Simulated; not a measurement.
# LaTe2 (UAs2 type): other levels of theory at one geometry

An exercise on one series of results from a longer session: the logs are not shown, and one member is left open.

Program: an electronic-structure code. Level of theory: DFT at several levels, plane waves, PAW. These are calculated values, not measurements.

## Starting point

It takes space group P4/nmm (No. 129, tetragonal). The conventional cell has a = 4.576 Å, b = 4.576 Å, c = 9.254 Å, α = 90.00°, β = 90.00°, γ = 90.00°. Around La (site symmetry 4mm) lie 9 Te at 3.34 to 3.41 Å. Te (site symmetry 4mm) has 5 La at 3.34 to 3.35 Å as nearest neighbours. Te (site symmetry -4m2) is surrounded by 4 Te at 3.24 Å and 4 La at 3.41 Å.

Coordinates:

```
CELL_PARAMETERS angstrom
4.57588 0.00000 0.00000
0.00000 4.57588 0.00000
0.00000 0.00000 9.25446
ATOMIC_POSITIONS crystal
La 0.50000 0.00000 0.27351
La 0.00000 0.50000 0.72649
Te 0.50000 0.00000 0.63412
Te 0.00000 0.50000 0.36588
Te 0.00000 0.00000 0.00000
Te 0.50000 0.50000 0.00000
```

An earlier run at PBE left this cell at 32.296 Å³/atom and -0.02 GPa (6×6×4 mesh), a metal on this mesh.

Levels to run: PBE+SOC; r²SCAN; PBEsol; LDA. Hardware: 4 threads of Intel Xeon 6975P-C (Granite Rapids), shared host.

Set-up of the first run:

input.yaml reads:

```yaml
crystal:
  lattice:
    - [4.5758788848, 0.0, 0.0]
    - [0.0, 4.5758788848, 0.0]
    - [0.0, 0.0, 9.2544643921]
  atoms:
    - { symbol: La, position: [0.5, 0.0, 0.2735074517] }
    - { symbol: La, position: [0.0, 0.5, 0.7264925483] }
    - { symbol: Te, position: [0.5, 0.0, 0.6341231938] }
    - { symbol: Te, position: [0.0, 0.5, 0.3658768062] }
    - { symbol: Te, position: [0.0, 0.0, 0.0] }
    - { symbol: Te, position: [0.5, 0.5, 0.0] }
basis:
  ecutwfc: 420
  ecutrho_ratio: 4
kpoints:
  mp_grid: { grid: [6, 6, 4] }
hamiltonian:
  xc: pbe
scf:
  occupations: { method: gaussian, width: 0.05 }
output:
  forces: true
  stress: true
  eigenvalues: true
  populations: true
  hubbard: { sites: [{ species: La, l: f }] }
  dos: { projected: true, de: 0.02 }
  write_density: true
  write_potential: true
  elf: true
  volumetric_format: npy
magnetization:
  noncollinear: true
  spin_orbit: true
```

The run is started by

```
$ dft run input.yaml --threads 4 --pin off --max-ram 8192MiB --backend cpu --events-out ev --progress --plain --runs-dir out
```

Steps of the session up to this table: PBE+SOC; r²SCAN; PBEsol; LDA.

One of the session's tables, all rows but one given; the rest of the session is left out.

| level | pressure (GPa) |
| --- | --- |
| PBE | 0.0 |
| LDA | -4.0 |
| PBEsol | ? |
| PBE+SOC | 0.0 |
| r²SCAN | 0.2 |

Estimate the missing values for PBEsol.

As computed: pressure (GPa): -2.7. In the column «pressure (GPa)» it lies between LDA (-4.0) and PBE (0.0).

The pressure runs from -4.0 GPa (LDA) to 0.2 GPa (r²SCAN); a negative pressure means that level wants a smaller cell, a positive one a larger cell. Total energies of different levels have different zeros and can't be compared.

Wall times with 6 atoms in the input: LDA single point, 3 s; PBEsol single point, 3.2 s; r2SCAN single point, 6.8 s; PBE single point, 17 s; PBE single point with spin-orbit coupling, 31 s. They ran on 4 threads of Intel Xeon 6975P-C (Granite Rapids). Each time covers all that its run computed. The machines were shared, and the program was a development build.
